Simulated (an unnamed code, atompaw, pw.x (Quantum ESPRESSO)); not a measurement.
## lithium: does the PAW (atompaw) potential hold in the solid?

- Element: lithium (Li)
- Generator: atompaw 4.2.0.5
- Type: PAW
- Functional: PBE
- Relativity: scalar-relativistic
- Frozen core: [He]
- Valence charge: 1
- Reference configuration: 2s1 2p0
- Partial waves: 2s (bound): rc 3.00 bohr; 2s channel at 0.15 Ry: rc 2.85 bohr; 2p (bound, empty): rc 3.00 bohr; 2p channel at 1.05 Ry: rc 3.00 bohr
- Local potential: vpsmatchnc scheme with l = 2 at 0 Ry, radius 2.15 bohr
- Core correction: smooth core density matched at 1.80 bohr
- Augmentation charge: sinc compensation charge, radius 2.45 bohr; PAW radius 3.00 bohr; waves and projectors: custom rrkj vanderbiltortho

Atomic tests: cutoffs needed: 6 Ry and 6 Ry (the cutoffs (Ry, on a coarse ladder) from which the occupation-weighted sum of valence levels, in a spherical-Bessel basis at the reference potential, stays within 10 and 1 mRy of its value at 400 Ry); ghost test: no extra level below or beside the all-electron valence levels (s, p, d, f tested) (spherical-Bessel basis up to 400 Ry, 20 bohr box); lowest eigenvalue of the overlap operator: 0.69 (s channel).

Crystal test: sc Li in pw.x 7.5, no spin, 12³ k-points, Fermi–Dirac smearing 0.01 Ry, cutoffs 40/400 Ry. The lattice is a test structure that the element need not adopt, and mesh and smearing are coarse.

pw.x input:

```
&control
  calculation='scf', prefix='x', pseudo_dir='./', outdir='./tmp', tstress=.true., disk_io='none'
/
&system
  ibrav=0, nat=1, ntyp=1, ecutwfc=40, ecutrho=400, nbnd=7,
  occupations='smearing', smearing='fd', degauss=0.01
/
&electrons
  conv_thr=1e-09, mixing_beta=0.4, electron_maxstep=70
/
ATOMIC_SPECIES
Li 1.0 Li.UPF
CELL_PARAMETERS angstrom
  2.74076239 0.00000000 0.00000000
  0.00000000 2.74076239 0.00000000
  0.00000000 0.00000000 2.74076239
ATOMIC_POSITIONS crystal
Li 0.0000 0.0000 0.0000
K_POINTS automatic
12 12 12 0 0 0
```

```bash
pw.x < Li.scf.in > Li.scf.out
```

How does the run end?

It converges; the pressure is -0.08 GPa against -0.06 GPa from all-electron LAPW. The largest radius (3.00 bohr) exceeds half the bond length (2.59 bohr), so the spheres overlap, which is one possible source of error among others. The log shows:

```
Message from routine setup:
     using ibrav=0 with symmetry is DISCOURAGED, use correct ibrav instead
     lattice parameter (alat)  =       5.1793  a.u.
     unit-cell volume          =     138.9347 (a.u.)^3
     number of electrons       =         1.00
     number of Kohn-Sham states=            7
     kinetic-energy cutoff     =      40.0000  Ry
     charge density cutoff     =     400.0000  Ry
     scf convergence threshold =      1.0E-09
     Exchange-correlation= SLA PW PBX PBC
     number of k points=    84  Fermi-Dirac smearing, width (Ry)=  0.0100
     iteration #  1     ecut=    40.00 Ry     beta= 0.40
     total energy              =      -3.83173489 Ry
     estimated scf accuracy    <       0.00045905 Ry
     iteration #  2     ecut=    40.00 Ry     beta= 0.40
     total energy              =      -3.83156931 Ry
     estimated scf accuracy    <       0.00016359 Ry
     iteration #  3     ecut=    40.00 Ry     beta= 0.40
     total energy              =      -3.83157253 Ry
     estimated scf accuracy    <       0.00000002 Ry
     iteration #  4     ecut=    40.00 Ry     beta= 0.40
     total energy              =      -3.83157255 Ry
     estimated scf accuracy    <          3.3E-09 Ry
     iteration #  5     ecut=    40.00 Ry     beta= 0.40
     the Fermi energy is     0.4595 ev
!    total energy              =      -3.83157255 Ry
     estimated scf accuracy    <          2.2E-10 Ry
     smearing contrib. (-TS)   =      -0.00188172 Ry
     The total energy is F=E-TS. E is the sum of the following terms:
     one-electron contribution =       0.44655869 Ry
     hartree contribution      =       0.00121760 Ry
     xc contribution           =      -0.44541855 Ry
     ewald contribution        =      -0.54781588 Ry
     one-center paw contrib.   =      -3.28423268 Ry
     convergence has been achieved in   5 iterations
          total   stress  (Ry/bohr**3)                   (kbar)     P=       -0.83
     Message from routine punch:
     Nothing written, as per user request (disk_io='none')
```

Time and hardware: one of the runs behind this, made with atompaw, took 0.59 s of wall time on one thread of Intel Xeon Platinum 8375C. Launch command: `atompaw < Li.input > Li.log`. The machine was shared with other jobs.
